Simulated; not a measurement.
# Is this Na₂Bi structure a true minimum?

The calculation used DFT PBE, scalar-relativistic, plane waves, PAW. Cutoff 420 eV; k points 12×12×14 on the computed 3-atom cell (Γ-centred); Gaussian smearing, width 0.10 eV; no spin polarisation.

The cell below (3 atoms, P6/mmm (No. 191)) is relaxed within its symmetry. It is a trial structure, and others of Na₂Bi can lie lower.

```xyz
3
Lattice="5.3028 0.0000 0.0000 -2.6514 4.5924 0.0000 0.0000 0.0000 3.4873" Properties=species:S:1:pos:R:3 pbc="T T T"
Na    0.0000    3.0616    1.7437
Na    2.6514    1.5308    1.7437
Bi    0.0000    0.0000    0.0000
```

For the test a repeat of it with 6 atoms was strained at random by about 1.5 %, the atoms were moved at random (σ = 0.05 Å), and all was relaxed without symmetry on a coarse k mesh with 0.1 eV smearing.

The k mesh leaves about 4 meV/atom of noise in metals. Spin–orbit coupling is left out.

(1) What happens?

Results:

(1) It doesn't return. The energy falls by 12 meV/atom on that mesh, the volume changes by +3.0 %, and the end has space group P-3m1 (No. 164) at a loose tolerance. Relaxed again on a k mesh of 12×12×14, the new structure lies 14 meV/atom below the first. Space group P-3m1 (No. 164), trigonal, a = 5.333 Å, c = 3.551 Å. Around Na lie 3 Na at 3.29 Å, 3 Bi at 3.30 Å, 2 Na at 3.55 Å, 3 Bi at 3.88 Å and 3 Na at 3.89 Å; around Bi lie 6 Na at 3.30 Å, 2 Bi at 3.55 Å and 6 Na at 3.88 Å.

```
Na Bi
1.0
     5.33256    0.00000    0.00000
    -2.66628    4.61813    0.00000
     0.00000    0.00000    3.55134
Na Bi
2 1
Direct
  0.33333 0.66667 0.83497
  0.66667 0.33333 0.16503
  0.00000 0.00000 0.50000
```

Cost: 4 runs of about 8.5 core-minutes in all, on Intel Xeon Platinum 8488C (Sapphire Rapids) (shared hosts).